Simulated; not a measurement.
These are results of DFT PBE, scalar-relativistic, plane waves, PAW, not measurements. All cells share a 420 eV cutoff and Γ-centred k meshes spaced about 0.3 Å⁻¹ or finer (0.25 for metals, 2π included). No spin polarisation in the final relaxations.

Temperature and zero-point effects are left out. All come from trial cells, and lower structures may exist.

Question: Order these relaxed structures of In₂S by energy, lowest first, with the energy over the lowest of them.
A.

```xyz
3
Lattice="4.0439 0.0000 0.0000 -2.0219 3.5021 0.0000 0.0000 0.0000 5.6775" Properties=species:S:1:pos:R:3 pbc="T T T"
In    0.0000    2.3347    1.6663
In    2.0219    1.1674    4.0112
S     0.0000    0.0000    0.0000
```

B.

```xyz
6
Lattice="3.8681 0.0000 0.0000 -1.9341 3.3499 0.0000 0.0000 0.0000 12.7425" Properties=species:S:1:pos:R:3 pbc="T T T"
In    1.9341    1.1166    4.9861
In    1.9341    1.1166    1.3852
In    0.0000    2.2333   11.3574
In    0.0000    2.2333    7.7564
S     0.0000    2.2333    3.1856
S     1.9341    1.1166    9.5569
```

Answer: A (0 meV/atom), B (29 meV/atom). Forms: A anti-cadmium iodide type, P-3m1; B anti-2H molybdenite type, P6_3/mmc. Counting S atoms around In (those within 1.25 times the shortest such distance or 1.15 times the sum of covalent radii): A has In 3; B has In 3.

Cells relaxed within their symmetry can be saddle points. Some candidate types were left out of the draw beforehand, so a known form may be missing.

Cost: 4 of the runs behind this (PBE cell relaxation; inputs of 3 to 6 atoms) took 9.6 s to 2.9 min of wall time each, on one thread of Intel Xeon Platinum 8259CL (Skylake/Cascade Lake). Launch command: `dft run input.yaml --threads 1 --pin off --max-ram 2560MiB --backend cpu --events-out ev --progress --plain --runs-dir out`. The hosts were shared, and the program was a development build.
